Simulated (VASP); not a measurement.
Crystal: BiSbS4.

```xyz
6
Lattice="4.0019 -4.0997 0.0000 4.0019 4.0997 0.0000 0.0000 0.0000 3.8383" Properties=species:S:1:pos:R:3 pbc="T T T"
Sb    4.0019    0.0000    1.9192
Bi    0.0000    0.0000    0.0000
S     5.5164    0.0000    0.0000
S     4.0019   -2.4438    1.9192
S     4.0019    2.4438    1.9192
S     2.4874    0.0000    0.0000
```

The cell was built by a generator and needn't be a form met in nature.

* Program: VASP 6.6.1
* Task: relaxation of cell and atoms
* Functional: PBE
* Potentials or basis: VASP PAW PBE potentials, release 64 (Sb, Bi_d, S)
* Cutoff: 520 eV
* k mesh: 3 × 3 × 4
* Occupations: gaussian, width 0.15 eV
* Spin: no spin polarisation

At the start: pressure 23.7 GPa; volume 20.99 Å³/atom.

Question: How do energy, volume and symmetry change on relaxing?

Answer: Over 11 steps the energy falls by 349.1 meV/atom and the volume is 26.96 Å³/atom (+28.4 %); space group Cmmm (No. 65, to 0.05 Å).

Step by step:
| step | energy change (eV) | largest force (eV/Å) | pressure (GPa) | volume (Å³) |
| --- | --- | --- | --- | --- |
| 1 | 0.0000 | 0.7912 | 23.71 | 125.95 |
| 2 | -1.2415 | 0.3589 | -6.75 | 191.39 |
| 3 | -2.0413 | 0.4398 | -0.32 | 159.89 |
| 4 | -2.0414 | 0.4429 | -0.12 | 159.15 |
| 5 | -2.0815 | 0.2365 | 0.11 | 159.20 |
| 6 | -2.0896 | 0.1057 | 0.33 | 159.21 |
| 7 | -2.0896 | 0.1063 | 0.34 | 159.21 |
| 8 | -2.0891 | 0.1160 | 0.38 | 159.20 |
| 9 | -2.0895 | 0.1154 | 0.34 | 159.21 |
| 10 | -2.0952 | 0.0888 | 0.09 | 160.60 |
| 11 | -2.0944 | 0.0600 | -0.27 | 161.74 |

Final structure:
```yaml
crystal:
  lattice:
    - [4.49672, -4.39706, 0.00000]
    - [4.49672, 4.39706, 0.00000]
    - [0.00000, 0.00000, 4.08994]
  atoms:
    - { symbol: Sb, position: [0.50000, 0.50000, 0.50000] }
    - { symbol: Bi, position: [0.00000, 0.00000, 0.00000] }
    - { symbol: S, position: [0.68170, 0.68170, 0.00000] }
    - { symbol: S, position: [0.79418, 0.20582, 0.50000] }
    - { symbol: S, position: [0.20582, 0.79418, 0.50000] }
    - { symbol: S, position: [0.31831, 0.31831, 0.00000] }
```

Caveat: the k mesh is coarse (spacing up to 0.41 Å⁻¹), so the values aren't converged; the volume moved by over 15 % at a fixed basis, so the end points are rough.

Timing: the PBE cell relaxation behind this (6 atoms in its input) needed 2.2 min on 2 MPI ranks of AMD EPYC 7R43 (Zen 3). Command: `mpirun -np 2 vasp_std > vasp.out`. The host was shared with other jobs.
